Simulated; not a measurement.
Computed with DFT PBE, scalar-relativistic, plane waves, PAW. Cutoff 420 eV, Γ-centred meshes of about 0.25 Å⁻¹ or finer for metals and 0.3 Å⁻¹ for insulators (2π included), Gaussian smearing. No spin polarisation.

Structures of HfCl6, relaxed with PBE:

A. Space group P3m1 (No. 156), trigonal, a = 7.761 Å, c = 6.839 Å. Hf has 4 Cl at 2.31–2.32 Å; around Cl on a site of symmetry m lies 1 Hf at 2.31 Å; Cl on a site of symmetry 3m is surrounded by 1 Cl at 2.00 Å; Cl on a second site of symmetry 3m is surrounded by 1 Hf at 2.32 Å; 1 more site not described.

B. Space group P2/c (No. 13), monoclinic, a = 11.027 Å, b = 8.074 Å, c = 6.558 Å, β = 101.6°. Hf has 2 Cl at 2.32 Å, 2 Cl at 2.51 Å and 2 Cl at 2.66 Å; around Cl on a site of symmetry 2 lies 1 Cl at 2.00 Å; around Cl on a second site of symmetry 2 lies 1 Cl at 2.00 Å; Cl on a site of symmetry 1 is surrounded by 1 Hf at 2.32 Å; 1 more site not described.

C. Space group R-3 (No. 148), trigonal, a = 7.347 Å, c = 16.213 Å. Hf has 6 Cl at 2.45 Å; Cl has 1 Hf at 2.45 Å.

With PBE the energies per atom relative to A are: B −26 meV, C +215 meV.

**Question.** What do the differences become with r2SCAN (500 eV) at these PBE geometries?

**Answer.** The order stays B < A < C.

```csv
cell,group,"coarse PBE screen (meV/atom, to 10)","PBE, fine mesh (meV/atom)",r2SCAN at the PBE cell (meV/atom),r2SCAN pressure (GPa),gap PBE (eV),gap r2SCAN (eV)
A,P3m1,0,0,0,-0.5,2.73,3.14
B,P2/c,-30,-26,-60,-0.7,2.65,3.07
C,R-3,190,215,213,-0.8,0.00,0.00
```

Energies count from A, gaps are read on the mesh, and pressure is positive in compression.

No dispersion correction is applied, so the spacing and binding between layers, chains or molecules are poorly described (P3m1, P2/c, R-3), and this can change margins and order among such cells. These runs have no spin–orbit coupling, which can matter for Hf. Kohn–Sham gaps at this level usually fall short of measured ones. A magnetic state wasn't ruled out in cells without spin, among them R-3. B has imaginary phonons (to 42i cm⁻¹), so it is a saddle point at this level. With atoms moved at random, A came back. C had no clear such test and can be a saddle point.

Wall times, where recorded: r2SCAN single point (3 runs, 7 to 14 atoms), 17 to 33 s each on one thread; PBE cell relaxation (3 runs, 7 to 14 atoms), 16 s to 5 min each on one thread; PBE phonon run, 6.3 min on 3 threads. They ran on AMD EPYC 9R45 (Zen 5). Launch command of the longest: `dft run input.yaml --threads 3 --pin off --max-ram 7680MiB --backend cpu --events-out ev --progress --plain --runs-dir out`. Each time covers all that its run computed. The hosts were shared, so the times are rough. The program was a development build.
